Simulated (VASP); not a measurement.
SrCl3O, 5 atoms in the cell. Symmetry: Pm-3m, No. 221, cubic system. Conventional cell: a = 4.895 Å, b = 4.895 Å, c = 4.895 Å, α = 90.00°, β = 90.00°, γ = 90.00°. Sr (site symmetry m-3m) is surrounded by 12 Cl at 3.46 Å. Around Cl (site symmetry 4/mmm) lie 2 O at 2.45 Å. Around O (site symmetry m-3m) lie 6 Cl at 2.45 Å. The cell was built by a generator and needn't be a form met in nature. The cell isn't the ideal one: species swapped into the NaNbO3 type (Pm-3m, No. 221).

* Program: VASP 6.6.1
* Task: single point
* Functional: PBE
* Potentials or basis: VASP PAW PBE potentials, release 64 (Sr_sv, Cl, O)
* Cutoff: 520 eV
* k mesh: 4 × 4 × 4
* Occupations: gaussian, width 0.1 eV
* Spin: no spin polarisation
* Dipole correction: no
* Further INCAR settings: ALGO = Normal; EDIFF = 1e-06; NBANDS = 26

Potentials or basis: VASP PAW PBE potentials, release 64 (Sr_sv, Cl, O).

Command:

```bash
$ cat potpaw_PBE.64/Sr_sv/POTCAR potpaw_PBE.64/Cl/POTCAR potpaw_PBE.64/O/POTCAR > POTCAR
$ mpirun -np 1 vasp_std > vasp.out
```

Hardware: 1 thread of Intel(R) Xeon(R) Platinum 8488C (Sapphire Rapids) (shared host).

Problem. How long does it take, and how much memory?

Solution. It took 24 s on 1 thread of Intel(R) Xeon(R) Platinum 8488C (Sapphire Rapids) (shared host), peak memory 0.21 GiB. Counts: scf iterations 14, k points 10.
